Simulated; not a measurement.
The elements of this relaxed trial crystal are hidden behind letters.

```
lattice vectors (Å)
   3.6170    0.0000    0.0000
   0.0000    3.8662    0.0000
   0.0000    0.0000   10.5647
fractional positions
X 0.0000 0.5000 0.6645
Z 0.0000 0.0000 0.0597
Z 0.5000 0.0000 0.3409
Q 0.5000 0.5000 0.1609
Q 0.5000 0.5000 0.9415
Q 0.0000 0.5000 0.3325
```

Method: DFT PBE, scalar-relativistic, plane waves, PAW. The final run on the 6-atom cell used 420 eV, a Γ-centred 8×8×4 mesh, 0.10 eV smearing and no spin polarisation.

| Item | Value |
| --- | --- |
| Space group | Pmm2 (No. 25) |
| Conventional cell | a = 3.617 Å, b = 3.866 Å, c = 10.565 Å |
| Volume per atom | 24.62 Å³ |
| Density | 3.96 g/cm³ |
| Formation energy | −0.28 eV/atom |
| Gap on the 8×8×4 mesh of the 6-atom cell | 0 eV (a metal) |

Energies are uncorrected and count from the elements' standard states at the same level.

Question: X is an s-block element of period 5, Z is a d-block element of period 5 and Q is a p-block element of period 3. Which elements are they?

Answer: X = Rb, Z = Zr, Q = Si, so the formula is RbZr2Si3. Density times volume gives a mean mass of 3.96 × 24.62/1.6605 = 58.7 u per atom, and this set has 58.7 u. Rb has 3 Si at 3.44–3.51 Å, 2 Rb at 3.62 Å, 2 Rb at 3.87 Å and 4 Zr at 4.32 Å; Zr on its first site is surrounded by 8 Si at 2.85–2.93 Å, 2 Si at 3.47 Å and 2 Zr at 3.48 Å; Si on its first site is surrounded by 1 Si at 2.32 Å, 2 Si at 2.56 Å and 6 Zr at 2.71–2.85 Å; 3 more sites not described. Other sets within the hints have nearly the same mass, so mass alone doesn't settle it; this one was computed.

A structure relaxed within its symmetry needn't be a true minimum. Another cell of the same search, in Cm, lies 18 meV/atom lower, so this cell isn't the stable form at this level.

Timing: 5 of the runs behind this (inputs of 6 atoms; 1 unconverged or failed) lasted 42 s to 3.8 min of wall time each (median 2.1 min), on one thread of Arm Neoverse V1. For example: PBE single point, 42 s; PBE cell relaxation (3 runs), 62 s to 3.8 min each. Launch command: `dft run input.yaml --threads 1 --pin off --max-ram 2560MiB --backend cpu --events-out ev --progress --plain --runs-dir out`. This isn't a like-for-like benchmark. The hosts were shared, and the program was a development build.
